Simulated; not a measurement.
Input deck for the program, then the block of the output on the nuclei.

The cell is an entry of the Crystallography Open Database (COD), relaxed with r2SCAN at fixed cell and then changed (volume scaled by 0.97).

```yaml
crystal:
  lattice:
    - [5.740608318, 0.0, 0.0]
    - [0.0, 5.7785907158, 0.0]
    - [-5.7129945354, 0.0, 8.1344325053]
  atoms:
    - { symbol: Sr, position: [0.2577433417, 0.464812819, 0.7500120198] }
    - { symbol: Sr, position: [0.7422566583, 0.964812819, 0.7499879802] }
    - { symbol: Sr, position: [0.7422566583, 0.535187181, 0.2499879802] }
    - { symbol: Sr, position: [0.2577433417, 0.035187181, 0.2500120198] }
    - { symbol: Ca, position: [0.0, 0.5, 0.0] }
    - { symbol: Ca, position: [0.0, 0.0, 0.5] }
    - { symbol: Te, position: [0.5, 0.0, 0.0] }
    - { symbol: Te, position: [0.5, 0.5, 0.5] }
    - { symbol: O, position: [0.354498316, 0.266390549, 0.0428077263] }
    - { symbol: O, position: [0.645501684, 0.766390549, 0.4571922737] }
    - { symbol: O, position: [0.645501684, 0.733609451, 0.9571922737] }
    - { symbol: O, position: [0.354498316, 0.233609451, 0.5428077263] }
    - { symbol: O, position: [0.2735302032, 0.8069481822, 0.0380753606] }
    - { symbol: O, position: [0.7264697968, 0.3069481822, 0.4619246394] }
    - { symbol: O, position: [0.7264697968, 0.1930518178, 0.9619246394] }
    - { symbol: O, position: [0.2735302032, 0.6930518178, 0.5380753606] }
    - { symbol: O, position: [0.195964694, 0.0216686192, 0.7722058161] }
    - { symbol: O, position: [0.804035306, 0.5216686192, 0.7277941839] }
    - { symbol: O, position: [0.804035306, 0.9783313808, 0.2277941839] }
    - { symbol: O, position: [0.195964694, 0.4783313808, 0.2722058161] }
kpoints:
  mp_grid: { grid: [5, 4, 3] }
scf:
  occupations: { method: fermi_dirac, width: 0.02 }
hamiltonian:
  xc: r2scan
  pseudopotentials: { kind: paw }
output:
  forces: true
  stress: true
  populations: true
  efg:
    quadrupole_moments_barn: { Sr: 0.305, Ca: -0.0408, O: -0.02558 }
    contact_densities: true
```

```sh
dft run input.yaml --threads 4 --pin off --max-ram 8192MiB --backend cpu --events-out ev --progress --plain --runs-dir out
```

Of the output, the block on the nuclei alone is shown; the set-up, the SCF iterations, energies, forces and stress are cut. One atom of each set with nearly equal values is shown.

```
--- PAW observables at the nuclei: V_zz in 10²¹ V/m², potentials from the cell's mean, atoms counted from 1 ---
  atom   1  Sr V_zz =    -4.890351   η = 0.4170   by run symmetry: allowed   C_q = -36.0657 MHz
            electrostatic potential = -5511.778574 V   contact ρ = 400756.575982 e/Å³
  atom   5  Ca V_zz =    +0.425461   η = 0.5801   by run symmetry: allowed   C_q = -0.4197 MHz
            electrostatic potential = -2219.069232 V   contact ρ = 41204.204381 e/Å³
  atom   7  Te V_zz =    +0.628053   η = 0.9294   by run symmetry: allowed
            electrostatic potential = -8646.608604 V   contact ρ = 1467678.038545 e/Å³
  atom   9  O  V_zz =    +9.484654   η = 0.1742   by run symmetry: allowed   C_q = -5.8665 MHz
            electrostatic potential = -626.311547 V   contact ρ = 2152.162378 e/Å³
  atom  13  O  V_zz =    +9.395050   η = 0.1653   by run symmetry: allowed   C_q = -5.8110 MHz
            electrostatic potential = -626.286074 V   contact ρ = 2152.184300 e/Å³
  atom  17  O  V_zz =    +9.519449   η = 0.0875   by run symmetry: allowed   C_q = -5.8880 MHz
            electrostatic potential = -626.317052 V   contact ρ = 2152.164479 e/Å³
```

Hardware: 4 threads of Arm Neoverse V2 (aarch64; 8 cores open to the job, memory cap 8.0 GiB, no GPU), a shared host with a load of 0.3 a core. Wall time 29 s, CPU time 1.9 min, peak memory 1.9 GiB.

Without spin–orbit coupling the gradients at and beside Te can be off by some per cent, at some sites by more. The atoms aren't relaxed in the changed cell (largest force 0.3 eV/Å).
